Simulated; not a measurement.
**Notes on LiZn**

```
Li Zn
1.0
     0.00694    3.06059    3.05897
     3.00809    0.00713    3.05878
     2.98409    3.03641    0.03113
Li Zn
2 2
Direct
  0.00977 0.00759 0.00353
  0.25154 0.23270 0.27209
  0.49981 0.46792 0.52403
  0.74352 0.74945 0.75438
```

Single point with r2SCAN, no spin polarisation. Cutoff 500 eV, PAW datasets, 5×5×5 (shifted by 0, 0, 0.5 steps) k mesh, cold filling (width 0.2886 eV).

(1) What is the formation energy?

(2) What does the stress say?

(3) What do density and ELF say about some of the short contacts?

(4) How is the charge shared?

(5) Is there a gap?

(6) Where is the largest force?

Origin: a strained cell with displaced atoms, so it need not be a known compound. Caveats: the k mesh is coarse if the cell is a metal; wide smearing.

## Answers

(1) -0.20 eV an atom against the elements' usual phases (free molecules for gases, crystals otherwise, with no correction for O₂ or N₂), so it is bound against them; other compounds may still compete. Relaxing would lower it.

(2) The pressure is 1.4 GPa (compression positive), so with the atoms held at these fractions the cell would first expand. The principal stresses 0.3, 1.6, 2.4 GPa differ, so its shape would change too.

(3) Zn–Zn at 2.52 Å: least valence density 0.30 e/Å³ and ELF 0.36 there. Li–Li at 2.53 Å: least valence density 0.07 e/Å³ and ELF 0.07 there. Li–Zn at 2.57 Å: least valence density 0.10 e/Å³ and ELF 0.06 there. These are pseudo-fields; inside the PAW spheres they differ from the all-electron ones.

(4) Bader charges in e: Li +0.84, Zn -0.84. In the mean Li gives up most and Zn takes most.

(5) It is a metal, with about 1.3 states/eV a cell as the mean within 0.25 eV of the Fermi level.

(6) The largest is on Zn3: 0.41 eV/Å, components (0.19, -0.19, 0.30). It makes 167° with the line to a nearest neighbour, Zn4 at 2.52 Å, pointing away from it.

The run behind this (4 atoms in its input) took 54 s of wall time on 2 threads (processor not recorded). The program was a development build.
